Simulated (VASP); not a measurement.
HfTe2:

```
Hf Te
1.0
     3.97431    0.00000    0.00000
    -1.98715    3.44185    0.00000
     0.00000    0.00000    6.76008
Hf Te
1 2
Direct
  0.00000 0.00000 0.00000
  0.33333 0.66667 0.25810
  0.66667 0.33333 0.74190
```

The cell was built by a generator and needn't be a form met in nature.

Base run:

* Program: VASP 6.6.1
* Functional: PBEsol
* Potentials or basis: VASP PAW PBE potentials, release 64 (Hf_pv, Te)
* Cutoff: 520 eV
* k mesh: 6 × 6 × 4
* Occupations: fermi-dirac, width 0.02 eV
* Spin: no spin polarisation

Its results: band gap on the k mesh none (metal or under the smearing width); pressure -1.9 GPa.

The run is repeated on the same cell with these changes: functional from PBEsol to HSE06; k mesh from 6 × 6 × 4 to 6 × 6 × 2. What comes out?

Band gap on the k mesh none (metal or under the smearing width); pressure 0.0 GPa.

Several settings changed at once, so the effect can't be laid on one alone.

Caveats: some runs use coarse meshes; the PAW data sets were made with another functional, which shifts forces and pressure a little; this functional lacks dispersion, which binds the layers, so the pressure and a relaxed spacing across them are unreliable.

Wall time of the runs with 3 atoms in the input: PBEsol single point, 18 s; HSE06 single point, 21 min. They ran on one MPI rank of Intel Xeon 6975P-C (Granite Rapids). Launch command: `mpirun -np 1 vasp_std > vasp.out`. The times give a sense of scale, and aren't a controlled comparison. The hosts were shared with other jobs, which can slow a run.
